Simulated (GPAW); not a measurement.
## AgAu in GPAW: convergence with k mesh

The system is AgAu.

```
Ag Au
1.0
     2.91800    0.00000    0.00000
     0.00000    2.91800    0.00000
     0.00000    0.00000    4.18952
Ag Au
1 1
Direct
  0.00000 0.00000 0.00000
  0.50000 0.50000 0.50000
```

The cell was built by a generator and needn't be a form met in nature.

| Quantity | Value |
| --- | --- |
| Program | GPAW 26.7.0 |
| Task | convergence study |
| Functional | LDA |
| Potentials or basis | the program's PAW data sets (release 1.2.1) made for this functional |
| Cutoff | 600 eV |
| Basis | pw |
| k mesh | 2 × 2 × 2 |
| Occupations | fermi-dirac, width 0.05 eV |
| Spin | no spin polarisation |

These are the settings of the first run; the series varies k mesh, with any setting tied to it.

Hardware: 1 thread of Arm Neoverse V1, with other jobs on the host.

```csv
k mesh,"energy less the tightest run, at zero smearing (meV/atom)",pressure (GPa),SCF cycles,CPU time (s),peak memory (GiB)
2 × 2 × 2,1060.60,-1.89,13,7,0.14
3 × 3 × 2,-187.00,-13.17,10,5.7,0.14
4 × 4 × 3,101.30,-10.51,10,9.1,0.14
5 × 5 × 3,-37.25,-10.81,10,9.1,0.14
6 × 6 × 4,24.50,-10.74,10,20,0.15
7 × 7 × 5,-17.08,-10.51,10,20,0.15
8 × 8 × 6,5.57,-10.68,10,39,0.18
10 × 10 × 7,3.12,-10.66,10,53,0.19
12 × 12 × 9,0.00,-10.75,10,85,0.24
```

Against the tightest run, the pressure stays within 0.1 GPa from 8 × 8 × 6 on. Not settled before the last step: the energy (to 1 meV/atom). Meshes of other sizes hit other points, so gaps and Fermi surfaces needn't settle smoothly. The tightest run that finished is the yardstick and may itself not be fully converged.

Caveat, for the tightest run too: with these Cu and Au data sets, volumes or pressures lay over 1.5 % or 2 GPa off other programs in two to four cells of ten. Spin-orbit coupling is left out, which matters for the levels of Au.
